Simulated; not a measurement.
# Band topology of LaBi with spin–orbit coupling — the program, plane waves and PAW

Space group Fm-3m (No. 225), 2 atoms in the cell of the first input below: a = 4.642 Å, b = 4.642 Å, c = 4.642 Å, α = 60.00°, β = 60.00°, γ = 60.00°.

The cell was built from a prototype of a structure type listed for this compound, at its measured volume, taken without relaxation (pressure 2.3 GPa with this functional, without spin–orbit coupling). Functional: PBE.

Input:

```yaml
crystal:
  lattice:
    - [0.0, 3.2824999531, 3.2824999531]
    - [3.2824999531, 0.0, 3.2824999531]
    - [3.2824999531, 3.2824999531, 0.0]
  atoms:
    - { symbol: La, position: [0.5, 0.5, 0.5] }
    - { symbol: Bi, position: [0.0, 0.0, 0.0] }
basis:
  ecutwfc: 420
  ecutrho_ratio: 4
kpoints:
  mp_grid: { grid: [6, 6, 6] }
hamiltonian:
  xc: pbe
scf:
  occupations: { method: gaussian, width: 0.05 }
output:
  forces: true
  stress: true
  eigenvalues: true
  populations: true
  hubbard: { sites: [{ species: La, l: f }] }
  topological_invariants: true
magnetization:
  noncollinear: true
  spin_orbit: true
```

```bash
dft run input.yaml --threads 4 --pin off --max-ram 9216MiB --backend cpu --events-out ev --progress --plain --runs-dir out
```

Time: 55 s on 4 threads of Intel(R) Xeon(R) Platinum 8259CL CPU @ 2.50GHz (Skylake/Cascade Lake) (shared host), peak memory 1.1 GiB.

Without spin–orbit coupling the gap on a 10×10×10 mesh is 0.00 eV (the bands touch or overlap there). With it, in a separate run (self-consistent on 8×8×8, bands on 14×14×14), the bands overlap in energy by 0.52 eV (an overlap on a mesh is a lower bound, as the extrema may lie between its points). The indices are those of the lowest 26 bands, and their direct separation from the next band is open.

Odd-parity bands among them at the eight time-reversal-invariant momenta (inversion centre at 0.000 0.000 0.000):

```tsv
k	odd bands
0.0 0.0 0.0	12
0.0 0.0 0.5	8
0.0 0.5 0.0	8
0.0 0.5 0.5	10
0.5 0.0 0.0	8
0.5 0.0 0.5	10
0.5 0.5 0.0	10
0.5 0.5 0.5	8
```

Problem. What are the Z2 indices by the rule of Fu and Kane?

Solution. Each Kramers pair counts once, so δ = (−1)^(odd bands / 2): +, +, +, −, +, −, −, +. The product of all eight gives ν0, the products over the planes k_i = 1/2 the weak indices: (1;000). The Wilson-loop planes give (1;000).

Problem. The cell is scaled in volume by 0.96 and 1.05 with the atoms carried along. Do the indices change?

Solution. No.

```tsv
volume ratio	pressure with spin–orbit coupling (GPa)	smallest direct separation sampled (eV)	at k	separation	Z2
0.96	4.3	0.043	0.00 0.29 0.29	open	(1;000)
1.00	1.9	0.039	0.00 0.31 0.31	open	(1;000)
1.05	-0.6	0.030	0.00 0.33 0.33	open	(1;000)
```

Caveats: bands overlap in energy, so the bands counted are not the filled states; in rare-earth pnictides semilocal functionals overlap the metal's d and the anion's p bands too much, and better ones often undo the inversion; the k-mesh was not tested; the smallest direct separation, 0.030 eV, lies at k = (0.00, 0.33, 0.33), away from the time-reversal-invariant momenta; it has to stay open for the indices to be defined, but with an inversion centre they change only where bands swap parity at a time-reversal-invariant momentum.

The nontrivial strong index comes from the X points. Bi p and La p states alone would give 12 odd bands there, as at Γ, but only 10 are counted, so one odd Kramers pair, mainly Bi p, has been exchanged for an even one, most naturally La d. The lower count at L is no inversion: the Bloch phase on the La site reverses the parity of its orbitals there. X occurs an odd number of times in the zone, which makes the strong index nontrivial, while each weak-index plane holds an even number and its index cancels.

The smallest separation lies on the Γ–X line, where spin–orbit coupling probably turns a p–d crossing into an anticrossing. It moves towards X on expansion, which suggests that the inverted region shrinks as the bands narrow, though the inversion survives at every volume sampled. The inversion agrees with the accepted picture of LaBi as a topologically nontrivial semimetal, not a bulk insulator. Any surface Dirac states would therefore have to be distinguished from projected bulk bands, which takes a surface calculation.
